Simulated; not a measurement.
**CsCl-type DyN**

Computed with an electronic-structure code (plane waves, PAW, 500 eV cutoff): r²SCAN, scalar-relativistic, collinear spin, Γ-centred 12×12×12 mesh, 0.05 eV Gaussian smearing. The datasets are the program's generated set soft_2.

```
Dy N
1.0
     2.97138    0.00000    0.00000
     0.00000    2.97138    0.00000
     0.00000    0.00000    2.97138
Dy N
1 1
Direct
  0.00000 0.00000 0.00000
  0.50000 0.50000 0.50000
```

The start was a prototype's sites filled with these elements. The Crystallography Open Database lists the compound in space group Fm-3m (rock salt), so this is a trial structure.

Magnetic state: ferromagnetic, site spin moments Dy 4.86; N 0.12 μB.

At this volume the pressure is 0.12 GPa; it isn't quite the equilibrium of this level of theory.

The electronic state has lower symmetry than the lattice and leaves a non-hydrostatic stress of up to 0.8 GPa in this cell.

Path: Γ–X–M–Γ–R–X | R–M, with Γ = (0.000, 0.000, 0.000), X = (0.000, 0.500, 0.000), M = (0.500, 0.500, 0.000), R = (0.500, 0.500, 0.500) in reciprocal vectors of the calculation's cell.

Question: Is it a metal or an insulator, and if it has a gap, where are the band edges on this path?

Answer: A metal: bands cross the Fermi level.

Levels between -5 and 3 eV from the Fermi level at the path's named points:
| point | spin | below E_F (eV) | above E_F (eV) |
| --- | --- | --- | --- |
| Γ | up | -4.95 -4.70 -4.66 -3.91 -3.55 -0.65 -0.62 -0.17 -0.12 -0.11 |  |
| Γ | down | -1.62 -1.47 -0.47 -0.25 -0.12 | 0.25 0.35 0.59 0.65 1.66 1.93 2.83 |
| X | up | -4.98 -4.87 -4.70 -4.64 -3.70 -3.41 -1.77 -1.73 | 0.57 |
| X | down | -1.45 -1.44 -1.06 -1.00 | 0.29 0.75 1.05 1.23 1.58 2.45 |
| M | up | -4.90 -4.85 -4.76 -3.97 -3.54 -2.35 -2.23 | 0.20 0.84 |
| M | down | -2.54 -2.46 -1.09 -0.96 -0.81 | 0.90 1.49 1.58 1.63 1.92 2.60 |
| R | up | -4.98 -4.91 -4.80 -4.62 -4.57 -3.85 -3.43 |  |
| R | down | -1.15 -1.05 | 0.42 0.85 1.55 1.84 2.54 |

Formal charges Dy³⁺, N³⁻ leave Dy³⁺ with an open 4f⁹ shell. The run still finds no gap: within 0.1 eV of the Fermi level the projected states are 44 % Dy 5d, 41 % N 2p, 15 % Dy 4f.

Without a U the open 4f shell is pinned at the Fermi level, an artefact: in the real crystal it splits into occupied and empty levels away from it, and its large orbital moment is missing here. For elements this heavy, spin–orbit coupling would shift levels and gaps; it isn't included here. The run wasn't fully tested for a lower electronic state. The order of the orbitals lowers the symmetry, along an axis that is one of several equivalent ones. Site moments are of spin, integrated over atomic spheres. No antiparallel order was tried.

A lower state of the open shells can't be excluded, and forces and pressures are less sure for it.

Timing: the r2SCAN single point behind this (2 atoms in its input) took 55 s on 2 threads of Intel Xeon 6975P-C (Granite Rapids), with a peak memory of 1.4 GiB. The command was `dft run input.yaml --threads 2 --pin off --max-ram 2662MiB --backend cpu --events-out ev --progress --plain --runs-dir out`. The host was shared with other jobs. The program was a development build.
